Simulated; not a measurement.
# Structures of Li$_{2}$Bi: which is lowest?

Plane-wave DFT with scalar-relativistic PAW potentials, cutoff 420 eV, Γ-centred meshes chosen by cell and gap, Gaussian smearing with energies taken to zero width. Every cell was relaxed (cell and atoms) in a run of its own, within the symmetry of its start. Functional: PBE.

Relaxed structures (starts from databases or built by putting these elements on another compound's sites):
A. P-62m, 9 atoms in the computed cell, a = 8.122 Å, c = 3.395 Å; sites (symmetry × multiplicity) Li m2m × 3 + m2m × 3, Bi -6.. × 2 + -62m × 1; start: built
B. Immm, 3 atoms in the computed cell, a = 3.410 Å, b = 4.316 Å, c = 8.632 Å; sites (symmetry × multiplicity) Li mm2 × 4, Bi mmm × 2; start: built
C. Fd-3m, 6 atoms in the computed cell, a = 7.999 Å; sites (symmetry × multiplicity) Li .-3m × 16, Bi -43m × 8; start: built

Task: Rank them by energy. Could pressure change the order?

Result:
```tsv
structure	group	E − E(lowest) (meV/atom)	V (Å³/atom)	gap on mesh (eV)
A	P-62m	0.0	21.55	0.00
B	Immm	8.9	21.18	0.00
C	Fd-3m	296	21.32	0.00
```

A is lowest, 9 meV/atom under B. The two lowest differ in volume by under 3 %, too little for a first-order estimate of what pressure does to that pair (other pairs aren't weighed here); with rigid cells even 3 % in favour of the higher one would need about 2 GPa. Other structures may lie lower than all of these, and vibrations aren't counted.

Spin-orbit coupling is left out, which matters for the bands of heavy elements. For Tl, Pb and Bi spin-orbit coupling shifts energies too.

Time and hardware: 3 timed runs behind this (PBE cell relaxation; inputs of 3 to 9 atoms) needed 13 to 97 s of wall time each, on one thread of Intel Xeon 6975P-C (Granite Rapids). Launch command: `dft run input.yaml --threads 1 --pin off --max-ram 2560MiB --backend cpu --events-out ev --progress --plain --runs-dir out`. The hosts were shared, and the program was a development build.
